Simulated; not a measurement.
Calculated with an electronic-structure code: Rb$_{2}$HfI$_{6}$, single run

The command:

```bash
dft run input.yaml --threads 1 --pin off --max-ram 2560MiB --backend cpu --events-out ev --progress --plain --runs-dir out
```

Input:

```yaml
crystal:
  lattice:
    - [0.0, 5.713037, 5.713037]
    - [5.713037, 0.0, 5.713037]
    - [5.713037, 5.713037, 0.0]
  atoms:
    - { symbol: I, position: [0.7563, 0.2437, 0.2437] }
    - { symbol: I, position: [0.2437, 0.7563, 0.2437] }
    - { symbol: I, position: [0.2437, 0.7563, 0.7563] }
    - { symbol: I, position: [0.7563, 0.2437, 0.7563] }
    - { symbol: I, position: [0.2437, 0.2437, 0.7563] }
    - { symbol: I, position: [0.7563, 0.7563, 0.2437] }
    - { symbol: Hf, position: [0.0, 0.0, 0.0] }
    - { symbol: Rb, position: [0.25, 0.25, 0.25] }
    - { symbol: Rb, position: [0.75, 0.75, 0.75] }
  symmetry: { tolerance: 0.0003 }
kpoints:
  mp_grid: { grid: [3, 3, 3], shift: [0.5, 0.5, 0.5] }
magnetization:
  spin_polarized: false
scf:
  occupations: { method: fermi_dirac }
hamiltonian:
  pseudopotentials: { kind: paw }
  xc: r2scan
basis:
  ecutwfc: 500
output:
  forces: true
  stress: true
  eigenvalues: true
  write_density: true
  write_potential: true
  elf: true
  volumetric_format: npy
```

Origin of the cell: a known structure type with other elements, at an estimated volume, so it need not be a known compound.

The smearing width isn't typed, so it takes its default of 0.1 eV.

Output (shortened):

```
SCF iter   1: F=—  HF=-67469.588378 eV  Δρ=3.25e-3  dr2=5.70e-2  dr2_τ=4.63e-2  defer=9
SCF iter   2: F=—  HF=-67469.625107 eV  Δρ=1.52e-3  dr2=5.55e-3  dr2_τ=1.27e-3  defer=44
SCF iter   3: F=—  HF=-67469.626752 eV  Δρ=8.45e-4  dr2=1.55e-3  dr2_τ=1.80e-4  defer=44
SCF iter   4: F=—  HF=-67469.627634 eV  Δρ=2.55e-4  dr2=3.63e-4  dr2_τ=4.09e-5  defer=44
SCF iter   5: F=—  HF=-67469.627644 eV  Δρ=8.21e-5  dr2=2.58e-5  dr2_τ=1.90e-6  defer=44
SCF iter   6: F=—  HF=-67469.627350 eV  Δρ=2.48e-5  dr2=1.76e-6  dr2_τ=1.45e-7  defer=44
SCF iter   7: F=-67469.627352 eV  HF=-67469.627352 eV  Δρ=4.65e-6  dr2=8.05e-8  dr2_τ=8.75e-9
SCF 1 converged in 7 iterations: F = -67469.627352 eV  dr2 = 8.05e-8
SCF converged after 7 iterations
Free energy (F): -67469.627352 eV
Harris-Foulkes:  -67469.627352 eV  (|F-HF|=4.45e-8)
Internal energy: -67469.627343 eV  (E = F + TS)
E sigma→0 (E₀):  -67469.627348 eV
Entropy (-TS):   -0.000009 eV (-0.001 meV/atom)
Fermi energy:    6.068137 eV
--- Per-component energies (eV) ---
  E_band       = -2903.811725
  E_kinetic    = 1940.990536
  E_local      = -23810.846012  (includes V_loc(G=0)·N_el)
  E_nonlocal   = -1446.753387
  E_hartree    = 11493.031971
  E_xc         = -1259.228621
  E_vxc        = -1434.242355  (∫ρ·V_xc dr)
  E_paw        = -41254.402540  (= ΣΔE_a)
  E_vpaw       = -1219.058340  (= ΣTr[D̂ρ^β])
  E_aug_tail   = -0.000169  (compensation charges beyond the density's cutoff)
  E_vtau       = 80.040080  (kinetic-family band-sum trace: ∫τ·v_τ [+ j·A + Jᵃ·Aᵃ] dr)
  E_ewald      = -13132.885107
  E_core_change = 0.465985  (= ΣΔE_core)
  E_smearing   = -0.000009  (= −TS)
  Σ components = -67469.627352   (vs F -67469.627352, Δ=0.00e0)
--- Forces (eV/Å), atoms counted from 1 ---
  atom   1  I      0.583558     0.001494     0.001494
  atom   2  I      0.001494     0.583558     0.001494
  atom   3  I     -0.583558    -0.001494    -0.001494
  atom   4  I     -0.001494    -0.583558    -0.001494
  atom   5  I      0.001494     0.001494     0.583558
  atom   6  I     -0.001494    -0.001494    -0.583558
  atom   7  Hf    -0.000000    -0.000000    -0.000000
  atom   8  Rb    -0.000141    -0.000141    -0.000141
  atom   9  Rb     0.000141     0.000141     0.000141
  max |Σ_I F_I| component: 1.28e-16 eV/Å
--- Stress (GPa, compression-positive) ---
        1.885157      -0.011943      -0.011943
       -0.011943       1.885157      -0.011943
       -0.011943      -0.011943       1.885157
  P = ⅓ Tr σ = 1.8852 GPa (18.852 kbar)
```

Caveats: no spin-orbit coupling, though heavy elements are present; the k mesh keeps only part of the crystal's symmetry.

Time: 20 s on 1 thread of Intel(R) Xeon(R) 6975P-C (Granite Rapids) (shared host), peak memory 1.7 GiB, from the program's own first density.
